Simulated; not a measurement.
# PdWSe₄: competing structures

Level of theory: DFT PBE, scalar-relativistic, plane waves, PAW. All cells share a 420 eV cutoff and Γ-centred k meshes spaced at most about 0.3 Å⁻¹ (about 0.25 or finer for metals, 2π included). Spin is collinear in cells that carry moments; the others ran without spin or lost their moments.

Energies over the elements count from the elements' standard structures at the same level, with no fitted energy shifts.

Temperature and zero-point effects are left out. Larger cells and other orderings weren't all tried, so the list isn't exhaustive. Weakly bound directions are ill-defined at this level, which has no dispersion term (P-6m2), and this can change margins and order among such cells. Spin–orbit coupling, which can matter for W, is left out. The reference form of Se is held partly by dispersion forces, which this level lacks. The magnetic state reached may not be the lowest.

Invented guesses were relaxed alike, and ends that match in structure, energy and magnetic state were merged. ΔE counts from the first row. Coordination counts Se atoms around Pd and W (those within 1.25 times the shortest such distance or 1.15 times the sum of covalent radii, 1.27 where that leaves under three; the shortest distance is added where it exceeds 1.18 times the sum of covalent radii). The ends were matched against large subsets of the Crystallography Open Database and the Materials Project, so a missing match doesn't prove that a structure is unreported.

```json
{"#": "1", "reached from": "random cell", "type and space group": "F-43m (No. 216)", "atoms": "6", "Å³/atom": "56.7", "coordination": "Pd 4, W 4", "ΔE (meV/atom)": "0", "gap on mesh (eV)": "0.00", "moments": "parallel, 0.6 μB", "in databases": "no match"}
{"#": "2", "reached from": "PdRhPb4 type (I422)", "type and space group": "I422 (No. 97)", "atoms": "6", "Å³/atom": "18.8", "coordination": "Pd 8, W 8", "ΔE (meV/atom)": "49", "gap on mesh (eV)": "0.00", "moments": "none", "in databases": "no match"}
{"#": "3", "reached from": "CePt4Rh type (P-6m2)", "type and space group": "P-6m2 (No. 187)", "atoms": "6", "Å³/atom": "25.2", "coordination": "Pd 3, W 3", "ΔE (meV/atom)": "991", "gap on mesh (eV)": "0.00", "moments": "none", "in databases": "no match"}
{"#": "4", "reached from": "NaBH4 type (F-43m)", "type and space group": "F-43m (No. 216)", "atoms": "6", "Å³/atom": "33.0", "coordination": "Pd 4, W 12 from 3.8 Å", "ΔE (meV/atom)": "1661", "gap on mesh (eV)": "0.00", "moments": "none", "in databases": "no match"}
```

The lowest: Space group F-43m (No. 216), cubic, a = 11.080 Å. W is surrounded by 4 Se at 2.32 Å; Pd is surrounded by 4 Se at 2.48 Å; around Se lie 1 W at 2.32 Å and 1 Pd at 2.48 Å. Its energy over the elements is +0.16 eV/atom. A positive value: parting into the elements would lower its energy. An observed structure of this formula, if there is one, may be missing.

```
CELL_PARAMETERS angstrom
0.00000 5.53998 5.53998
5.53998 0.00000 5.53998
5.53998 5.53998 0.00000
ATOMIC_POSITIONS crystal
W 0.50000 0.50000 0.50000
Pd 0.25000 0.25000 0.25000
Se 0.86293 0.37902 0.37902
Se 0.37902 0.86293 0.37902
Se 0.37902 0.37902 0.86293
Se 0.37902 0.37902 0.37902
```

The second: Space group I422 (No. 97), tetragonal, a = 6.151 Å, c = 5.960 Å. Pd is surrounded by 8 Se at 2.72 Å and 2 W at 2.98 Å; around W lie 8 Se at 2.72 Å and 2 Pd at 2.98 Å; around Se lie 2 Pd at 2.72 Å, 2 W at 2.72 Å, 1 Se at 3.00 Å and 6 Se at 3.22–3.27 Å. Counting Se atoms around Pd and W, the first has Pd 4, W 4 and the second has Pd 8, W 8. Cells relaxed within their symmetry can be saddle points.

```
Pd W Se
1.0
    -3.07565    3.07565    2.97993
     3.07565   -3.07565    2.97993
     3.07565    3.07565   -2.97993
Pd W Se
1 1 4
Direct
  0.50000 0.50000 0.00000
  0.00000 0.00000 0.00000
  0.92245 0.42245 0.84491
  0.57755 0.07755 0.15509
  0.07755 0.92245 0.50000
  0.42245 0.57755 0.50000
```

Some types were kept out of the candidates beforehand, so the set may lack a known form.
